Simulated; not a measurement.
Computed with DFT PBE, scalar-relativistic, plane waves, PAW. All cells share a 420 eV cutoff and Γ-centred k meshes spaced at most about 0.3 Å⁻¹ (2π included). No spin polarisation.

Temperature and zero-point effects are left out.

Two relaxed structures of Be₂S₃:

A.

```
Be S
1.0
     6.21302   -2.76264    0.00000
     6.21302    2.76264    0.00000
    -2.97858    0.00000    6.18464
Be S
4 6
Cartesian
  4.8111 0.2685 3.3537
  6.3004 -0.2685 0.2614
  6.7178 0.2284 6.1198
  8.2071 -0.2284 3.0275
  6.5741 -0.2665 4.1944
  8.0634 0.2665 1.1020
  3.0233 -0.0302 4.4251
  4.5126 0.0302 1.3328
  3.7117 1.9520 4.0281
  5.2010 -1.9520 0.9358
```

B.

```
Be S
1.0
     4.20018   -3.36176    0.00000
     4.20018    3.36176    0.00000
     0.00000    0.00000    5.93333
Be S
4 6
Direct
  0.63889 0.36111 0.23161
  0.36111 0.63889 0.73161
  0.10652 0.89348 0.25798
  0.89348 0.10652 0.75798
  0.36746 0.63254 0.07659
  0.63254 0.36746 0.57659
  0.73453 0.99573 0.07841
  0.26547 0.00427 0.57841
  0.00427 0.26547 0.07841
  0.99573 0.73453 0.57841
```

Problem. Which form is favoured at zero pressure, and by what margin per atom?

Solution. A is lower, by 42 meV/atom. A has space group Cc (No. 9), 21.2 Å³/atom and a gap of 2.11 eV on its mesh; B has space group Cmc2_1 (No. 36), 16.8 Å³/atom and a gap of 1.17 eV. Counting S atoms around Be (those within 1.25 times the shortest such distance or 1.15 times the sum of covalent radii, 1.27 where that leaves under three; a slash parts the counts of unlike sites), A has Be 3/4 and B has Be 4/5. A and B both hold S–S pairs. In A, Be on its first site has 4 S at 2.03–2.12 Å; Be on its second site is surrounded by 3 S at 1.99–2.07 Å; S on its first site is surrounded by 3 Be at 1.99–2.03 Å; 2 more sites not described. In B, Be on its first site has 4 S at 2.04–2.12 Å; Be on its second site has 1 S at 2.06 Å and 4 S at 2.22–2.23 Å; S on a site of symmetry m is surrounded by 3 Be at 2.04–2.06 Å; 1 more site not described. Both come from invented guesses. The lowest form computed isn't among them: it has space group C2 (No. 5), 16.0 Å³/atom and lies 43 meV/atom below the best shown.

No dispersion correction is applied, so the spacing and binding between layers, chains or molecules are poorly described (Cmc2_1), and this can change margins and order among such cells. Kohn–Sham gaps at this level usually fall short of measured ones. Cells relaxed within their symmetry can be saddle points. Some candidate types were left out of the draw beforehand, so a known form may be missing.
